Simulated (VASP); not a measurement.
Cd2SeO:

```
O Cd Se
1.0
     3.98842    0.00000    0.00000
     0.00000    4.01694    0.00000
     0.00000    0.00000    5.36109
O Cd Se
1 2 1
Direct
  0.00000 0.00000 0.99906
  0.00000 0.50000 0.81332
  0.50000 0.00000 0.18854
  0.50000 0.50000 0.49909
```

The cell was built by a generator and needn't be a form met in nature.

The cell isn't the ideal one: uniaxial_x strain -0.7%.

Base run:

* Program: VASP 6.6.1
* Functional: PBE
* Potentials or basis: VASP PAW PBE potentials, release 64 (O, Cd, Se)
* Cutoff: 520 eV
* k mesh: 6 × 6 × 6
* Occupations: fermi-dirac, width 0.02 eV
* Spin: no spin polarisation

Its results: band gap on the k mesh none (metal or under the smearing width); pressure 3.6 GPa; largest force 0.134 eV/Å.

Task: The run is repeated on the same cell with these changes: functional from PBE to r2SCAN; further incar settings from ALGO = Fast; EDIFF = 1e-06; NBANDS = 26 to ALGO = Normal; EDIFF = 1e-06; NBANDS = 26. What comes out?

Result: Band gap on the k mesh none (metal or under the smearing width); pressure 1.2 GPa; largest force 0.055 eV/Å.

Caveats: the PAW data sets were made with another functional, which shifts forces and pressure a little (some runs).

Wall-clock times with 4 atoms in the input: PBE single point, 67 s; r2SCAN single point, 5.1 min. They ran on one MPI rank of Intel Xeon 6975P-C (Granite Rapids). Launch command: `mpirun -np 1 vasp_std > vasp.out`. This isn't a like-for-like benchmark. The hosts were shared with other jobs.
